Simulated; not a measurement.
**Se started on a N site next to Se started on a N site in wurtzite GaN, 96 atoms, charge +2**

All numbers come from an electronic-structure code (PAW, plane waves, no spin–orbit coupling) at the single k point (¼, ¼, ¼) without its symmetry partners. The atoms were relaxed with PBEsol in a fixed cell; other functionals are single points on those atoms unless said otherwise. The valence top and gap of the host come from its small cell on a dense mesh, with the band extrema sought between the mesh points, lined up by the mean potential, PBEsol gap 1.87 eV, HSE06 gap 3.19 eV, r²SCAN gap 2.35 eV. The charge correction uses an assumed dielectric constant of 9.5.

Relaxed structure:

```
Ga N Se
1.0
     9.54824    0.00000    0.00000
     0.00000   11.02535    0.00000
     0.00000    0.00000   10.37124
Ga N Se
48 46 2
Direct
  0.16129 0.07999 0.24987
  0.16429 0.08297 0.75229
  0.99994 0.33433 0.25081
  0.99992 0.33327 0.75239
  0.49993 0.08338 0.25130
  0.49994 0.08278 0.75264
  0.30421 0.31688 0.26293
  0.32613 0.32885 0.74626
  0.16654 0.58408 0.24908
  0.16343 0.58266 0.75325
  0.99995 0.83105 0.25022
  0.99996 0.83288 0.75096
  0.83860 0.07986 0.24985
  0.83561 0.08289 0.75228
  0.69586 0.31679 0.26288
  0.67383 0.32883 0.74623
  0.49988 0.61859 0.21897
  0.49992 0.58787 0.74015
  0.32876 0.84068 0.24947
  0.33235 0.83866 0.75226
  0.83327 0.58416 0.24911
  0.83640 0.58272 0.75321
  0.67102 0.84062 0.24947
  0.66750 0.83862 0.75225
  0.99997 0.16960 0.50172
  0.99999 0.16764 0.00056
  0.32947 0.15637 0.50356
  0.33225 0.16612 0.00015
  0.16399 0.41803 0.50360
  0.16653 0.41621 0.00024
  0.99998 0.66648 0.50024
  0.99999 0.66718 0.00151
  0.67059 0.15631 0.50355
  0.66779 0.16609 0.00012
  0.50010 0.38245 0.51029
  0.50003 0.41595 0.95598
  0.30273 0.68420 0.51180
  0.32923 0.67058 0.99038
  0.16112 0.92068 0.50150
  0.16473 0.91776 0.99984
  0.83610 0.41809 0.50356
  0.83349 0.41626 0.00024
  0.69701 0.68408 0.51174
  0.67072 0.67056 0.99042
  0.50001 0.91642 0.50103
  0.49999 0.91842 0.00145
  0.83883 0.92055 0.50149
  0.83526 0.91769 0.99983
  0.99996 0.16887 0.18853
  0.99997 0.16804 0.68917
  0.32942 0.16052 0.18890
  0.33252 0.16270 0.68932
  0.16353 0.41735 0.18905
  0.16463 0.41798 0.68894
  0.00000 0.66548 0.18871
  0.00000 0.66671 0.68792
  0.67060 0.16043 0.18887
  0.66748 0.16267 0.68932
  0.50003 0.41268 0.69398
  0.32280 0.67732 0.17907
  0.32765 0.67064 0.69359
  0.16216 0.91704 0.18721
  0.16483 0.91754 0.68861
  0.83646 0.41748 0.18905
  0.83536 0.41804 0.68889
  0.67704 0.67726 0.17909
  0.67225 0.67066 0.69354
  0.49995 0.91707 0.18979
  0.49997 0.91698 0.68819
  0.83777 0.91689 0.18721
  0.83514 0.91747 0.68860
  0.16193 0.08349 0.43740
  0.16542 0.08388 0.93930
  0.99991 0.33504 0.43839
  0.99989 0.33396 0.93965
  0.49992 0.08253 0.43888
  0.49992 0.08474 0.94045
  0.32528 0.32388 0.44605
  0.32779 0.33065 0.93211
  0.16309 0.58291 0.43710
  0.16480 0.58229 0.93936
  0.99993 0.83194 0.43833
  0.99993 0.83252 0.93824
  0.83790 0.08334 0.43738
  0.83442 0.08381 0.93929
  0.67469 0.32381 0.44600
  0.67212 0.33064 0.93207
  0.49988 0.58872 0.92944
  0.32876 0.84046 0.43781
  0.33291 0.83782 0.93810
  0.83671 0.58300 0.43711
  0.83499 0.58234 0.93931
  0.67098 0.84038 0.43780
  0.66687 0.83780 0.93810
  0.50008 0.41286 0.18082
  0.49975 0.58282 0.43920
```

Chemical potentials μ are those of reference phases of the elements at zero temperature by the same functional (the usual solids, diamond for C, grey Sn, and the molecules H2, N2, O2, F2, Cl2, Br2 and S8).

```tsv
functional	E(defect) − E(host) − Σ nμ + q·E_VBM (eV)	monopole (eV)	alignment (eV)	formation energy at E_F = VBM (eV)	moment (μB)	wall time, shared host
PBEsol	0.90	0.83	0.42	2.15	0 (no spin)	5.9 s on NVIDIA GB200 (relaxation)
```

Estimate the formation energy and moment that HSE06 gives on these atoms.

0.48 eV at E_F = VBM (-0.79 eV before the monopole term 0.83 eV and the alignment 0.44 eV), moment 0 (no spin). r²SCAN gives 1.97 eV.

HSE06 one-electron levels near the gap (the ten most localised at most), from the host's valence top, not corrected for the charge's images:

| level (eV) | spin | filling | atoms sharing it | element of the atom with most weight |
| --- | --- | --- | --- | --- |
| -0.25 | both | 2.00 | 42.0 | spread |
| -0.05 | both | 2.00 | 62.0 | spread |
| 0.05 | both | 2.00 | 61.8 | spread |

r²SCAN one-electron levels near the gap (the ten most localised at most), from the host's valence top, not corrected for the charge's images:

| level (eV) | spin | filling | atoms sharing it | element of the atom with most weight |
| --- | --- | --- | --- | --- |
| -0.29 | both | 2.00 | 46.5 | spread |
| -0.24 | both | 2.00 | 55.6 | spread |
| -0.04 | both | 2.00 | 62.5 | spread |
| 0.07 | both | 2.00 | 62.8 | spread |

All elements are taken at their own reference at once; growth conditions shift these energies, within the limits that competing phases set.

One k point and a cell of this size can leave errors of several tenths of an eV in such numbers.
